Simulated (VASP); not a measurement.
A run of VASP 6.6.1 is set up as follows.

The input POSCAR:

```
BaRhO3
1.0
    4.1019400000      0.0000000000      0.0000000000
    0.0000000000      4.1019400000      0.0000000000
    0.0000000000      0.0000000000      4.1019400000
Ba Rh O
1 1 3
Direct
    0.5000000000      0.5000000000      0.5000000000
    0.0000000000      0.0000000000      0.0000000000
    0.0000000000      0.5000000000      0.0000000000
    0.5000000000      0.0000000000      0.0000000000
    0.0000000000      0.0000000000      0.5000000000
```

Contents of INCAR.step1:

```
SYSTEM = BaRhO3
ALGO = Normal
EDIFF = 1E-4
ENCUT = 520
GGA = PE
ISMEAR = -1
LASPH = .TRUE.
LCHARG = .FALSE.
LREAL = .FALSE.
LWAVE = .TRUE.
NBANDS = 30
NELM = 100
PREC = Accurate
SIGMA = 0.15
```

INCAR.step2

```
SYSTEM = BaRhO3
ALGO = Normal
EDIFF = 1E-7
ENCUT = 520
ISIF = 2
ISMEAR = -1
ISTART = 1
LASPH = .TRUE.
LCHARG = .FALSE.
LMIXTAU = .TRUE.
LREAL = .FALSE.
LWAVE = .FALSE.
METAGGA = R2SCAN
NBANDS = 30
NELM = 100
PREC = Accurate
SIGMA = 0.15
```

The input KPOINTS:

```
k-points
0
G
  5 5 5
  0 0 0
```

Potentials or basis: VASP PAW PBE potentials, release 64 (Ba_sv, Rh_pv, O).

Run with:

```console
$ cat potpaw_PBE.64/Ba_sv/POTCAR potpaw_PBE.64/Rh_pv/POTCAR potpaw_PBE.64/O/POTCAR > POTCAR
$ cp INCAR.step1 INCAR
$ mpirun -np 1 vasp_std > vasp.out
$ cp INCAR.step2 INCAR
$ mpirun -np 1 vasp_std > vasp.out
```

Problem. Estimate the pressure.

Solution. -7.4 GPa.

Problem. Estimate the band gap on the k mesh.

Solution. None (metal or under the smearing width).

Caveat: the PAW data sets were made with another functional, which shifts forces and pressure a little; an odd number of electrons without spin polarisation forces a metal; a magnetic or distorted state may lie lower. Spin-orbit coupling is left out, which matters for the levels of Ba.

The r2SCAN single point behind this (5 atoms in its input) needed 49 s (wall time) on one MPI rank of Intel Xeon Platinum 8488C (Sapphire Rapids). The host was shared, so the time is rough.
